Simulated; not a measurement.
Method: DFT PBE, scalar-relativistic, plane waves, PAW. All cells share a 420 eV cutoff and Γ-centred k meshes spaced at most about 0.3 Å⁻¹ (about 0.25 or finer for metals, 2π included). No spin polarisation.

These are static total energies at zero pressure.

Question: Order these relaxed structures of Ca₂SiN₂ by energy, lowest first, with the energy over the lowest of them.
A.

```cif
data_structure
_symmetry_space_group_name_H-M 'I4/mmm'
_symmetry_Int_Tables_number 139
_cell_length_a 4.4478
_cell_length_b 4.4478
_cell_length_c 9.0872
_cell_angle_alpha 90.000
_cell_angle_beta 90.000
_cell_angle_gamma 90.000
_cell_volume 179.77
loop_
_atom_site_label
_atom_site_type_symbol
_atom_site_symmetry_multiplicity
_atom_site_Wyckoff_symbol
_atom_site_fract_x
_atom_site_fract_y
_atom_site_fract_z
_atom_site_occupancy
Ca1 Ca 4 e 0.00000 0.00000 0.32565 1
Si1 Si 2 a 0.00000 0.00000 0.00000 1
N1 N 4 d 0.50000 0.00000 0.25000 1
```

B.

```cif
data_structure
_symmetry_space_group_name_H-M 'P-3m1'
_symmetry_Int_Tables_number 164
_cell_length_a 4.1599
_cell_length_b 4.1599
_cell_length_c 5.2923
_cell_angle_alpha 90.000
_cell_angle_beta 90.000
_cell_angle_gamma 120.000
_cell_volume 79.31
loop_
_atom_site_label
_atom_site_type_symbol
_atom_site_symmetry_multiplicity
_atom_site_Wyckoff_symbol
_atom_site_fract_x
_atom_site_fract_y
_atom_site_fract_z
_atom_site_occupancy
Ca1 Ca 2 d 0.66667 0.33333 0.71194 1
Si1 Si 1 a 0.00000 0.00000 0.00000 1
N1 N 2 d 0.33333 0.66667 0.77062 1
```

C.

```cif
data_structure
_symmetry_space_group_name_H-M 'R-3m:H'
_symmetry_Int_Tables_number 166
_cell_length_a 3.0876
_cell_length_b 3.0876
_cell_length_c 25.7137
_cell_angle_alpha 90.000
_cell_angle_beta 90.000
_cell_angle_gamma 120.000
_cell_volume 212.30
loop_
_atom_site_label
_atom_site_type_symbol
_atom_site_symmetry_multiplicity
_atom_site_Wyckoff_symbol
_atom_site_fract_x
_atom_site_fract_y
_atom_site_fract_z
_atom_site_occupancy
Ca1 Ca 6 c 0.66667 0.33333 0.10269 1
Si1 Si 3 a 0.00000 0.00000 0.00000 1
N1 N 6 c 0.33333 0.66667 0.03868 1
```

Answer: C (0 meV/atom), B (398 meV/atom), A (809 meV/atom). Forms: C R-3m; B P-3m1; A I4/mmm. All come from invented guesses.

A magnetic state wasn't ruled out in cells without spin, among them R-3m, P-3m1, I4/mmm. Cells relaxed within their symmetry can be saddle points. Some types were kept out of the candidates beforehand, so the set may lack a known form.
